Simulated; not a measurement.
# SnSe: a single-point run

Aim: a sound single-point run of SnSe. The structure is shown as the input types it. The cell is built on a prototype (CsCl type) and needn't be the phase found in nature.

Program: an electronic-structure code. Level of theory: density functional or hybrid calculation with the settings of its input, plane waves (as first typed). These are calculated values, not measurements.

2 further runs of the same task are left out: 1 for a known fault of the program, 1 that didn't finish.

### Step 1. The system as given

The structure is cubic, space group Pm-3m (No. 221). The conventional cell has a = 3.665 Å, b = 3.665 Å, c = 3.665 Å, α = 90.00°, β = 90.00°, γ = 90.00°. Sn (site symmetry m-3m) has 8 Se at 3.17 Å as nearest neighbours. Se (site symmetry m-3m) has 8 Sn at 3.17 Å as nearest neighbours.

As a file:

```xyz
2
Lattice="3.6654 0.0000 0.0000 0.0000 3.6654 0.0000 0.0000 0.0000 3.6654" Properties=species:S:1:pos:R:3 pbc="T T T"
Sn    0.0000    0.0000    0.0000
Se    1.8327    1.8327    1.8327
```

### Step 2. The calculation

Input file input.yaml:

```yaml
crystal:
  lattice:
    - [3.6653564528, 0.0, 0.0]
    - [0.0, 3.6653564528, 0.0]
    - [0.0, 0.0, 3.6653564528]
  atoms:
    - { symbol: Sn, position: [0.0, 0.0, 0.0] }
    - { symbol: Se, position: [0.5, 0.5, 0.5] }
kpoints:
  mp_grid: { grid: [6, 6, 6] }
hamiltonian:
  xc: pbesol
scf:
  occupations: { method: fermi_dirac, width: 0.02 }
  n_extra_bands: 4
  max_iter: 98
output:
  forces: true
  stress: true
  eigenvalues: true
basis:
  ecutwfc: 160
```

The run is started by

```console
$ dft run input.yaml --threads 4 --pin off --max-ram 3686MiB --backend cpu --events-out ev --progress --plain --runs-dir out
```

What happens when this is run?

The run converged and reported no error, with warnings (cutoff below recommended). Its log warns: «basis.ecutwfc = 160 eV is below the records' recommended 420 eV ...»

In the input, basis.ecutwfc is 160. With so few plane waves the basis is incomplete by a wide margin. The potentials' recommended cutoff is 420 eV.

Run again and compare: delete basis.ecutwfc (the default then holds).

Of two timed runs behind this (inputs of 2 atoms), the shorter took 0.65 s of wall time and the longer 1.3 s, on 4 threads of Arm Neoverse N1. For example: PBEsol single point, 1.3 s. The hosts were shared with other jobs. The program was a development build.
